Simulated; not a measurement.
## RuP (zincblende structure)

The computed numbers are results of PBE, scalar-relativistic (no spin polarisation) in a plane-wave PAW code at 420 eV, Γ-centred 12×12×12 mesh, 0.05 eV Gaussian smearing. The datasets are the program's generated set soft_2.

```
Ru P
1.0
     0.00000    2.60521    2.60521
     2.60521    0.00000    2.60521
     2.60521    2.60521    0.00000
Ru P
1 1
Cartesian
  0.0000 0.0000 0.0000
  1.3026 1.3026 1.3026
```

The cell came from substitution into a structure type; whether the compound takes it is for experiment to say.

Which orbitals carry the states at the Fermi level, and how many states are there?

Within 0.1 eV of it: Ru 4d 62 %, P 3p 28 % (shares among the projected shells). The density of states at the Fermi level is about 0.92 states/eV per cell, averaged over 0.3 eV.

Density of states (tetrahedra, averaged over 0.4 eV; states/eV per cell of 2 atoms; energy in eV from the Fermi level; projections on Löwdin-orthogonalised atomic orbitals, summed over sites):

| E | total | Ru 4d | P 3p | Ru 5s | P 3s | Ru 4p |
| --- | --- | --- | --- | --- | --- | --- |
| -5.65 | 0.27 | 0.11 | 0.14 | 0.02 | 0.00 | 0.00 |
| -5.25 | 1.37 | 0.57 | 0.68 | 0.09 | 0.01 | 0.00 |
| -4.85 | 3.30 | 1.22 | 1.82 | 0.17 | 0.03 | 0.02 |
| -4.45 | 1.43 | 0.85 | 0.55 | 0.02 | 0.00 | 0.00 |
| -4.05 | 4.34 | 2.41 | 1.77 | 0.10 | 0.01 | 0.01 |
| -3.65 | 2.15 | 1.11 | 0.97 | 0.05 | 0.00 | 0.01 |
| -3.25 | 1.45 | 0.69 | 0.70 | 0.03 | 0.00 | 0.01 |
| -2.85 | 0.69 | 0.36 | 0.31 | 0.01 | 0.00 | 0.00 |
| -2.45 | 0.29 | 0.24 | 0.02 | 0.01 | 0.00 | 0.00 |
| -2.05 | 2.90 | 2.38 | 0.32 | 0.04 | 0.05 | 0.01 |
| -1.65 | 2.53 | 2.33 | 0.12 | 0.02 | 0.00 | 0.00 |
| -1.25 | 3.94 | 3.71 | 0.12 | 0.03 | 0.00 | 0.00 |
| -0.85 | 0.34 | 0.34 | 0.00 | 0.00 | 0.00 | 0.00 |
| -0.45 | 1.82 | 1.26 | 0.26 | 0.12 | 0.09 | 0.00 |
| -0.05 | 0.99 | 0.59 | 0.24 | 0.04 | 0.05 | 0.00 |
| 0.35 | 0.59 | 0.31 | 0.20 | 0.01 | 0.03 | 0.00 |
| 0.75 | 1.09 | 0.62 | 0.30 | 0.01 | 0.10 | 0.00 |
| 1.15 | 1.19 | 0.64 | 0.38 | 0.01 | 0.09 | 0.01 |
| 1.55 | 1.10 | 0.53 | 0.42 | 0.01 | 0.07 | 0.01 |
| 1.95 | 1.30 | 0.60 | 0.55 | 0.00 | 0.06 | 0.01 |
| 2.35 | 1.44 | 0.62 | 0.65 | 0.00 | 0.05 | 0.01 |
| 2.75 | 1.36 | 0.54 | 0.66 | 0.00 | 0.05 | 0.01 |
| 3.15 | 1.24 | 0.46 | 0.63 | 0.00 | 0.04 | 0.01 |
| 3.55 | 0.87 | 0.32 | 0.44 | 0.00 | 0.03 | 0.00 |
| 3.95 | 0.66 | 0.24 | 0.34 | 0.01 | 0.03 | 0.00 |
| 4.35 | 0.52 | 0.18 | 0.26 | 0.01 | 0.03 | 0.00 |
| 4.75 | 0.40 | 0.13 | 0.20 | 0.01 | 0.03 | 0.00 |
| 5.15 | 0.30 | 0.09 | 0.16 | 0.01 | 0.01 | 0.00 |
| 5.55 | 0.13 | 0.04 | 0.07 | 0.01 | 0.01 | 0.00 |
| 5.95 | 0.19 | 0.02 | 0.04 | 0.06 | 0.03 | 0.00 |

With 21 valence electrons in the calculation's cell and no magnetic order, the bands, two electrons each, can't all be full or empty: band theory demands a metal. (Only strong correlation, outside this picture, could make a Mott insulator of it.)

Spin polarisation wasn't tried.

Run time: the PBE single point behind this (2 atoms in its input) needed 19 s (wall time) on 2 threads of Arm Neoverse V1, with a peak memory of 0.35 GiB. Command: `dft run input.yaml --threads 2 --pin off --max-ram 2662MiB --backend cpu --events-out ev --progress --plain --runs-dir out`. The host was shared, and the program was a development build.
